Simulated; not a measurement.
Geometry optimisation: input, command and trajectory.

```yaml
crystal:
  lattice:
    - [4.3184923531, 0.0, 0.0]
    - [-2.1592461765, 3.7399240839, 0.0]
    - [0.0, 0.0, 7.5445127736]
  atoms:
    - { symbol: Al, position: [0.0, 0.0, 0.25] }
    - { symbol: Al, position: [0.0, 0.0, 0.75] }
    - { symbol: Al, position: [0.3333333333, 0.6666666667, 0.5833] }
    - { symbol: Al, position: [0.6666666667, 0.3333333333, 0.0833] }
    - { symbol: Al, position: [0.3333333333, 0.6666666667, 0.9167] }
    - { symbol: Al, position: [0.6666666667, 0.3333333333, 0.4167] }
    - { symbol: O, position: [0.3333333333, 0.6666666667, 0.25] }
    - { symbol: O, position: [0.6666666667, 0.3333333333, 0.75] }
basis:
  ecutwfc: 500
kpoints:
  mp_grid: { grid: [6, 6, 2] }
hamiltonian:
  xc: r2scan
scf:
  occupations: { method: gaussian, width: 0.1 }
  lower_state_search: "off"
output:
  forces: true
  stress: true
  eigenvalues: true
relax:
  adjacent_minimum: "off"
  f_tol: 0.04
  max_steps: 70
  cell: { stress_tol: 0.4 }
```

```bash
dft run input.yaml --threads 1 --pin off --max-ram 2560MiB --backend cpu --events-out ev --progress --plain --runs-dir out
```

All numbers below come from an electronic-structure code, DFT r2SCAN, scalar-relativistic, plane waves, PAW.

Of 13 frames 9 are shown, positions in Å and forces in eV/Å; the SCF threshold varies from step to step. Steps run on the plane waves of an earlier cell, with a Pulay correction in the pressure. The basis is chosen afresh for the last frame, the zero of the energies, and at times for earlier ones too; energy and pressure step there, also at an unchanged geometry.

```xyz
8
Lattice="4.3185 0.0000 0.0000 -2.1592 3.7399 0.0000 0.0000 0.0000 7.5445" Properties=species:S:1:pos:R:3:forces:R:3 pbc="T T T" step=1 free_energy_over_end_meV_per_atom=673.75 pressure_GPa=-1.44
Al    0.0000    0.0000    1.8861    0.0000    0.0000    0.0000
Al    0.0000    0.0000    5.6584    0.0000    0.0000    0.0000
Al    0.0000    2.4933    4.4007    0.0000    0.0000   -1.8397
Al    2.1592    1.2466    0.6285    0.0000    0.0000   -1.8397
Al    0.0000    2.4933    6.9161    0.0000    0.0000    1.8397
Al    2.1592    1.2466    3.1438    0.0000    0.0000    1.8397
O     0.0000    2.4933    1.8861    0.0000    0.0000    0.0000
O     2.1592    1.2466    5.6584    0.0000    0.0000    0.0000
8
Lattice="4.2953 0.0000 0.0000 -2.1477 3.7199 0.0000 0.0000 0.0000 7.2644" Properties=species:S:1:pos:R:3:forces:R:3 pbc="T T T" step=2 free_energy_over_end_meV_per_atom=544.26 pressure_GPa=-0.09
Al    0.0000    0.0000    1.8161    0.0000    0.0000    0.0000
Al    0.0000    0.0000    5.4483    0.0000    0.0000    0.0000
Al    0.0000    2.4799    4.1119    0.0000    0.0000   -1.6778
Al    2.1477    1.2400    0.4797    0.0000    0.0000   -1.6778
Al    0.0000    2.4799    6.7848    0.0000    0.0000    1.6778
Al    2.1477    1.2400    3.1525    0.0000    0.0000    1.6778
O     0.0000    2.4799    1.8161    0.0000    0.0000    0.0000
O     2.1477    1.2400    5.4483    0.0000    0.0000    0.0000
8
Lattice="4.5339 0.0000 0.0000 -2.2670 3.9265 0.0000 0.0000 0.0000 6.8124" Properties=species:S:1:pos:R:3:forces:R:3 pbc="T T T" step=4 free_energy_over_end_meV_per_atom=249.02 pressure_GPa=-4.97
Al    0.0000    0.0000    1.7031    0.0000    0.0000    0.0000
Al    0.0000    0.0000    5.1093    0.0000    0.0000    0.0000
Al    0.0000    2.6177    3.7003    0.0000    0.0000   -1.9868
Al    2.2670    1.3088    0.2941    0.0000    0.0000   -1.9868
Al    0.0000    2.6177    6.5183    0.0000    0.0000    1.9868
Al    2.2670    1.3088    3.1121    0.0000    0.0000    1.9868
O     0.0000    2.6177    1.7031    0.0000    0.0000    0.0000
O     2.2670    1.3088    5.1093    0.0000    0.0000    0.0000
8
Lattice="4.6403 0.0000 0.0000 -2.3202 4.0187 0.0000 0.0000 0.0000 6.6060" Properties=species:S:1:pos:R:3:forces:R:3 pbc="T T T" step=5 free_energy_over_end_meV_per_atom=143.92 pressure_GPa=-4.73
Al    0.0000    0.0000    1.6515    0.0000    0.0000    0.0000
Al    0.0000    0.0000    4.9545    0.0000    0.0000    0.0000
Al    0.0000    2.6791    3.5548    0.0000    0.0000   -1.8364
Al    2.3202    1.3396    0.2518    0.0000    0.0000   -1.8364
Al    0.0000    2.6791    6.3542    0.0000    0.0000    1.8364
Al    2.3202    1.3396    3.0512    0.0000    0.0000    1.8364
O     0.0000    2.6791    1.6515    0.0000    0.0000    0.0000
O     2.3202    1.3396    4.9545    0.0000    0.0000    0.0000
8
Lattice="4.6679 0.0000 0.0000 -2.3339 4.0425 0.0000 0.0000 0.0000 6.2382" Properties=species:S:1:pos:R:3:forces:R:3 pbc="T T T" step=6 free_energy_over_end_meV_per_atom=39.61 pressure_GPa=5.24
Al    0.0000    0.0000    1.5596    0.0000    0.0000    0.0000
Al    0.0000    0.0000    4.6787    0.0000    0.0000    0.0000
Al    0.0000    2.6950    3.2727    0.0000    0.0000    0.3969
Al    2.3339    1.3475    0.1536    0.0000    0.0000    0.3969
Al    0.0000    2.6950    6.0847    0.0000    0.0000   -0.3969
Al    2.3339    1.3475    2.9656    0.0000    0.0000   -0.3969
O     0.0000    2.6950    1.5596    0.0000    0.0000    0.0000
O     2.3339    1.3475    4.6787    0.0000    0.0000    0.0000
8
Lattice="4.9716 0.0000 0.0000 -2.4858 4.3055 0.0000 0.0000 0.0000 5.9826" Properties=species:S:1:pos:R:3:forces:R:3 pbc="T T T" step=8 free_energy_over_end_meV_per_atom=2.48 pressure_GPa=0.39
Al    0.0000    0.0000    1.4957    0.0000    0.0000    0.0000
Al    0.0000    0.0000    4.4870    0.0000    0.0000    0.0000
Al    0.0000    2.8703    3.1917    0.0000    0.0000    0.0078
Al    2.4858    1.4352    0.2004    0.0000    0.0000    0.0078
Al    0.0000    2.8703    5.7822    0.0000    0.0000   -0.0078
Al    2.4858    1.4352    2.7909    0.0000    0.0000   -0.0078
O     0.0000    2.8703    1.4957    0.0000    0.0000    0.0000
O     2.4858    1.4352    4.4870    0.0000    0.0000    0.0000
8
Lattice="4.9490 0.0000 0.0000 -2.4745 4.2860 0.0000 0.0000 0.0000 6.0411" Properties=species:S:1:pos:R:3:forces:R:3 pbc="T T T" step=9 free_energy_over_end_meV_per_atom=2.46 pressure_GPa=-0.31
Al    0.0000    0.0000    1.5103    0.0000    0.0000    0.0000
Al    0.0000    0.0000    4.5308    0.0000    0.0000    0.0000
Al    0.0000    2.8573    3.2154    0.0000    0.0000   -0.0432
Al    2.4745    1.4287    0.1948    0.0000    0.0000   -0.0432
Al    0.0000    2.8573    5.8463    0.0000    0.0000    0.0432
Al    2.4745    1.4287    2.8257    0.0000    0.0000    0.0432
O     0.0000    2.8573    1.5103    0.0000    0.0000    0.0000
O     2.4745    1.4287    4.5308    0.0000    0.0000    0.0000
8
Lattice="4.9605 0.0000 0.0000 -2.4802 4.2959 0.0000 0.0000 0.0000 6.0155" Properties=species:S:1:pos:R:3:forces:R:3 pbc="T T T" step=10 free_energy_over_end_meV_per_atom=2.13 pressure_GPa=0.02
Al    0.0000    0.0000    1.5039    0.0000    0.0000    0.0000
Al    0.0000    0.0000    4.5116    0.0000    0.0000    0.0000
Al    0.0000    2.8639    3.2037    0.0000    0.0000    0.0184
Al    2.4802    1.4320    0.1959    0.0000    0.0000    0.0184
Al    0.0000    2.8639    5.8195    0.0000    0.0000   -0.0184
Al    2.4802    1.4320    2.8118    0.0000    0.0000   -0.0184
O     0.0000    2.8639    1.5039    0.0000    0.0000    0.0000
O     2.4802    1.4320    4.5116    0.0000    0.0000    0.0000
8
Lattice="4.9784 0.0000 0.0000 -2.4892 4.3114 0.0000 0.0000 0.0000 6.0062" Properties=species:S:1:pos:R:3:forces:R:3 pbc="T T T" step=13 free_energy_over_end_meV_per_atom=0.00 pressure_GPa=0.12
Al    0.0000    0.0000    1.5015    0.0000    0.0000    0.0000
Al    0.0000    0.0000    4.5046    0.0000    0.0000    0.0000
Al    0.0000    2.8743    3.2002    0.0000    0.0000    0.0087
Al    2.4892    1.4371    0.1971    0.0000    0.0000    0.0087
Al    0.0000    2.8743    5.8090    0.0000    0.0000   -0.0087
Al    2.4892    1.4371    2.8060    0.0000    0.0000   -0.0087
O     0.0000    2.8743    1.5015    0.0000    0.0000    0.0000
O     2.4892    1.4371    4.5046    0.0000    0.0000    0.0000
```

The start puts this composition into another compound's structure type, which needn't suit it. At the end the space group is P6_3/mmc (tolerance 0.05 Å).

It took 50 s on 1 thread of Intel(R) Xeon(R) 6975P-C (Granite Rapids), with other jobs on the host, peak memory 0.72 GiB.

The k mesh is coarse. Spin polarisation was left out, and a magnetic state may lie lower.